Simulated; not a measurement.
# Bands of NbC

```
Nb C
1.0
     0.00000    2.41979    2.41979
     2.41979    0.00000    2.41979
     2.41979    2.41979    0.00000
Nb C
1 1
Direct
  0.00000 0.00000 0.00000
  0.25000 0.25000 0.25000
```

Atoms are numbered in the order listed.

The cell was built from the zincblende type and relaxed in the same program, and has space group F-43m; it needn't be a known or the stable phase.

Spin polarisation is left out, and whether a magnetic state lies lower isn't shown here.

These are results of an electronic-structure code, DFT, PBE, all-electron LAPW, scalar-relativistic, not measurements.

Numerical set-up: a Γ-centred 12×12×12 k mesh, Fermi–Dirac smearing of 0.05 eV, basis error target 0.5 meV/atom, no spin polarisation.

Points in fractions of the reciprocal vectors of this cell: Γ (0, 0, 0), X (-0.5, -0.5, 0), U (-0.375, -0.375, 0.25), K (-0.375, 0, 0.375), L (0, 0, 0.5), W (-0.5, -0.25, 0.25). The path joins them by straight lines in the order Γ–X–U–K–Γ–L–W–X; legs that retrace an earlier one aren't tabulated. Energies are in eV from the Fermi level.

Q: Is there a gap?

A: none: with an odd electron count and no spin polarisation the bands can't all be full, a metal in this set-up (spin order or a larger cell could open a gap).

Q: List the levels between -14 and 3 eV at the symmetry points.

A: 
Γ: -11.66, -4.29 (×3), 0.93 (×2)
X: -9.82, -5.57, -1.58 (×2), -0.91, 2.27
U: -9.83, -4.87, -2.27, -2.01, -1.20, 1.36, 2.61
K: -9.83, -4.87, -2.27, -2.01, -1.20, 1.36, 2.61
L: -10.29, -3.90, -3.63 (×2), 1.65 (×2), 2.13
W: -9.79, -4.51, -2.94, -1.92, -0.83, 1.01, 2.63

The run behind this (2 atoms in its input) took 38 s of wall time on one thread (processor not recorded). The program was a development build.
